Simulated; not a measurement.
Level of theory: DFT PBE, scalar-relativistic, plane waves, PAW, and for the lanthanide a 4f-in-core norm-conserving potential. Settings: cutoff 660 eV, Γ-centred meshes spaced at most about 0.3 Å⁻¹, and about 0.25 Å⁻¹ or finer for metals (2π included), Gaussian smearing. No spin polarisation in the final relaxations.

All energies are static (0 K, no zero-point motion).

Two forms of NdC2 were relaxed alike.

1.

```xyz
3
Lattice="-1.9204 1.9204 3.2292 1.9204 -1.9204 3.2292 1.9204 1.9204 -3.2292" Properties=species:S:1:pos:R:3 pbc="T T T"
Nd    0.0000    0.0000    0.0000
C     0.0000    0.0000    3.8771
C     0.0000    0.0000    2.5813
```

2.

```xyz
3
Lattice="3.2710 0.0000 0.0000 -1.6355 2.8328 0.0000 0.0000 0.0000 3.9076" Properties=species:S:1:pos:R:3 pbc="T T T"
Nd    0.0000    0.0000    0.0000
C     0.0000    1.8885    1.9538
C     1.6355    0.9443    1.9538
```

Question: Which is lower in energy, and by how much?

Answer: Cell 1 is lower, by 1.09 eV/atom. Cell 1 has the CaC2 type, space group I4/mmm (No. 139), 15.9 Å³/atom and no gap on its mesh; cell 2 has the AlB2 type, space group P6/mmm (No. 191), 12.1 Å³/atom and no gap. Counting C atoms around Nd (those within 1.25 times the shortest such distance or 1.15 times the sum of covalent radii, 1.27 where that leaves under three), cell 1 has Nd 10 and cell 2 has Nd 12. Cell 1 holds C–C pairs (shortest 1.30 Å); in cell 2 the shortest C–C distance is 1.89 Å, near bonding range too. The lower one is the more open, so pressure narrows the difference. Both come from invented guesses. The part of the Crystallography Open Database at hand lists NdC2 in space group No. 139; sharing a group (I4/mmm) doesn't make a cell the listed structure.

In I4/mmm, P6/mmm an odd number of valence electrons (the lanthanide is held trivalent, its 4f shell in the core) allows no gap without spin; another valence of the lanthanide, a larger cell or a magnetic state could open one. Cells relaxed within their symmetry can be saddle points.

The lanthanide is trivalent by construction, without f bands, f moments or other valences.

Run times: of two of the runs behind this (PBE cell relaxation; inputs of 3 atoms), the shorter took 72 s of wall time and the longer 1.9 min, on one thread of Arm Neoverse V2. Launch command: `dft run input.yaml --threads 1 --pin off --max-ram 2560MiB --backend cpu --events-out ev --progress --plain --runs-dir out`. The hosts were shared, and the program was a development build.
